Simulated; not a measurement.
**CsCl-type PaSb**

Computed with an electronic-structure code (plane waves, PAW, 420 eV cutoff): PBE, scalar-relativistic, collinear spin, Γ-centred 10×10×10 mesh, 0.05 eV Gaussian smearing; PAW files: the program's generated set soft_2.

```
CELL_PARAMETERS angstrom
3.71721 0.00000 0.00000
0.00000 3.71721 0.00000
0.00000 0.00000 3.71721
ATOMIC_POSITIONS crystal
Pa 0.00000 0.00000 0.00000
Sb 0.50000 0.50000 0.50000
```

This is a trial structure: such lanthanide and actinide compounds mostly take the rock-salt structure.

Magnetic state: non-magnetic, site spin moments none.

The geometry was relaxed with PBE and stays fixed; the gap of the first row includes a band path, the others are on their meshes. A negative pressure means that the level wants a smaller cell.

```csv
level,k-mesh,gap (eV),P (GPa),largest spin moment (μB),f electrons (Löwdin),rough cost (core-min)
PBE,10×10×10,metal,0.0,0.00,1.60,–
```

(1) One more run on this cell gave a gap of zero (metallic), a pressure of 0.4 GPa, a largest spin moment of 0.00 μB. Which level was it?
A. PBE with spin–orbit coupling, moments started along [001] (10×10×10)
B. LDA (10×10×10)
C. r²SCAN (10×10×10, 500 eV)
D. PBEsol (10×10×10)

(2) One more run on this cell gave a gap of zero (metallic), a pressure of -4.2 GPa, a largest spin moment of 0.00 μB. Which level was it?
A. PBEsol (10×10×10)
B. PBE with spin–orbit coupling, moments started along [001] (10×10×10)
C. r²SCAN (10×10×10, 500 eV)
D. LDA (10×10×10)

Answers:

(1) A.

(2) A.

The levels offered and not asked for:
| level | k-mesh | gap (eV) | P (GPa) | largest spin moment (μB) | f electrons (Löwdin) | rough cost (core-min) |
| --- | --- | --- | --- | --- | --- | --- |
| LDA | 10×10×10 | metal | -6.0 | 0.00 | 1.61 | – |
| r²SCAN | 10×10×10, 500 eV | metal | 4.4 | 1.29 | 1.74 | 7 |

**Why the levels differ.**

The pressures rise from LDA over PBEsol to PBE. The gradient terms favour an uneven density and so weaken the binding; PBEsol's are smaller than PBE's, and LDA has none.

Site moments are integrated over atomic spheres, and over Gaussian weights of 0.5 Å with spin–orbit coupling, which catches less, so rows with and without it don't compare exactly; the coupling itself also lowers spin moments.

r²SCAN ended with other occupations of the open shell than the first row, so part of its shift is a change of state

Levels after the first row that show no cost went on from its state.

Pressures are a third of the stress tensor's trace; costs are rough, on shared cores.
